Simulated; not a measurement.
Method: DFT PBE, scalar-relativistic, plane waves, PAW. All cells share a 420 eV cutoff and Γ-centred k meshes spaced at most about 0.3 Å⁻¹ (about 0.25 or finer for metals, 2π included). No spin polarisation in the final relaxations.

Temperature and zero-point effects are left out.

Two relaxed structures of CaAlO:

A.

```yaml
crystal:
  lattice:
    - [4.06892, 0.00000, 0.00000]
    - [0.00000, 4.06892, 0.00000]
    - [0.00000, 0.00000, 8.69059]
  atoms:
    - { symbol: Ca, position: [0.00000, 0.50000, 0.10009] }
    - { symbol: Ca, position: [0.50000, 0.00000, 0.89991] }
    - { symbol: Al, position: [0.00000, 0.50000, 0.52204] }
    - { symbol: Al, position: [0.50000, 0.00000, 0.47796] }
    - { symbol: O, position: [0.00000, 0.00000, 0.00000] }
    - { symbol: O, position: [0.50000, 0.50000, 0.00000] }
```

B.

```yaml
crystal:
  lattice:
    - [3.46996, 0.00000, 0.00000]
    - [-1.73498, 3.00508, 0.00000]
    - [0.00000, 0.00000, 5.38349]
  atoms:
    - { symbol: Ca, position: [0.00000, 0.00000, 0.00000] }
    - { symbol: Al, position: [0.33333, 0.66667, 0.50000] }
    - { symbol: O, position: [0.66667, 0.33333, 0.50000] }
```

Task: Which would you expect to be lower, and how large is the difference?

Result: A is lower, by 0.31 eV/atom. A has space group P4/nmm (No. 129), 24.0 Å³/atom and no gap on its mesh; B has space group P-6m2 (No. 187), 18.7 Å³/atom and no gap. Counting O atoms around Al and Ca (those within 1.25 times the shortest such distance or 1.15 times the sum of covalent radii, 1.27 where that leaves under three; the shortest distance is added where it exceeds 1.18 times the sum of covalent radii), A has Ca 4, Al 8 from 4.6 Å and B has Ca 6 from 3.4 Å, Al 3. The lower one is the more open, so pressure narrows the difference. Both come from invented guesses. A third cell relaxed alike, in Pmma, lies 271 meV/atom below the lower of the two.

In P-6m2 an odd number of electrons in the primitive cell allows no gap without spin; a larger cell or a magnetic state could open one. Cells relaxed within their symmetry can be saddle points.

Timing: 3 of the runs behind this (PBE cell relaxation; inputs of 3 to 6 atoms) took 3.7 to 5.8 min of wall time each, on one thread of Intel Xeon at 2.5 GHz (Skylake/Cascade Lake). Launch command: `dft run input.yaml --threads 1 --pin off --max-ram 2560MiB --backend cpu --events-out ev --progress --plain --runs-dir out`. The hosts were shared with other jobs. The program was a development build.
